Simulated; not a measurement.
# MgSnO3: the cell at several levels of theory

Aim: relax MgSnO3 (database structure) with PBE, r2SCAN and PBEsol and see how far the functionals disagree on the cell.

The runs shown are made with an electronic-structure code. PAW datasets, plane waves, zero pressure. Spin-unpolarised throughout; all numbers are computed.

## (1) The cell

It is trigonal, R-3 (No. 148); a = 5.272 Å, c = 14.100 Å in the conventional setting, 11.31 Å³ an atom. Near Mg stand 6 O at 2.06–2.19 Å; near Sn stand 6 O at 2.04–2.13 Å; near O stand 2 Sn at 2.04–2.13 Å and 2 Mg at 2.06–2.19 Å.

As a file:

```
CELL_PARAMETERS angstrom
2.63589 1.52183 4.69988
-2.63589 1.52183 4.69988
0.00000 -3.04366 4.69988
ATOMIC_POSITIONS crystal
Mg 0.64350 0.64350 0.64350
Mg 0.35650 0.35650 0.35650
Sn 0.85247 0.85247 0.85247
Sn 0.14753 0.14753 0.14753
O 0.24366 0.55183 0.95113
O 0.95113 0.24366 0.55183
O 0.44817 0.04887 0.75634
O 0.55183 0.95113 0.24366
O 0.04887 0.75634 0.44817
O 0.75634 0.44817 0.04887
```

## (2) Relaxation with PBE

input.yaml

```yaml
crystal:
  lattice:
    - [2.6358877477, 1.5218305007, 4.6998802893]
    - [-2.6358877477, 1.5218305007, 4.6998802893]
    - [0.0, -3.0436610013, 4.6998802893]
  atoms:
    - { symbol: Mg, position: [0.64350245, 0.64350245, 0.64350245] }
    - { symbol: Mg, position: [0.35649755, 0.35649755, 0.35649755] }
    - { symbol: Sn, position: [0.85246849, 0.85246849, 0.85246849] }
    - { symbol: Sn, position: [0.14753151, 0.14753151, 0.14753151] }
    - { symbol: O, position: [0.24365876, 0.55183135, 0.95112903] }
    - { symbol: O, position: [0.95112903, 0.24365876, 0.55183135] }
    - { symbol: O, position: [0.44816865, 0.04887097, 0.75634124] }
    - { symbol: O, position: [0.55183135, 0.95112903, 0.24365876] }
    - { symbol: O, position: [0.04887097, 0.75634124, 0.44816865] }
    - { symbol: O, position: [0.75634124, 0.44816865, 0.04887097] }
kpoints:
  mp_grid: { grid: [6, 6, 6] }
hamiltonian:
  xc: pbe
scf:
  occupations: { method: fermi_dirac, width: 0.02 }
relax:
  f_tol: 0.005
  cell: {}
output:
  write_density: true
  write_potential: true
  elf: true
  volumetric_format: npy
```

On the command line:

```sh
$ dft run input.yaml --threads 4 --pin off --max-ram 6451MiB --backend cpu --events-out ev --progress --plain --runs-dir out
```

Further steps of the session: Relaxation with r2SCAN; Relaxing with PBEsol.

**Question.** What will these runs give? Wanted: for each run, a; c; volume; space group; SCF geometries.

As calculated:

| level | a (Å) | c (Å) | volume (Å³/atom) | space group | SCF geometries |
| --- | --- | --- | --- | --- | --- |
| PBE | 5.329 | 14.283 | 11.709 | R-3 | 10 |
| r2SCAN | 5.265 | 14.105 | 11.285 | R-3 | 7 |
| PBEsol | 5.279 | 14.107 | 11.348 | R-3 | 9 |

In words: The first relaxation changed the volume by +3.5 % from the start. The volume runs from r2SCAN (least) to PBE (most), a spread of 3.8 %, or 1.2 % in length if all axes shared it alike.

Wall times with 10 atoms in the input: PBEsol relaxation, 46 s; PBE relaxation, 74 s; r2SCAN relaxation, 90 s. They ran on 4 threads of Intel Xeon at 2.5 GHz (Skylake/Cascade Lake). Each time covers all that its run computed. The hosts were shared, and the program was a development build.
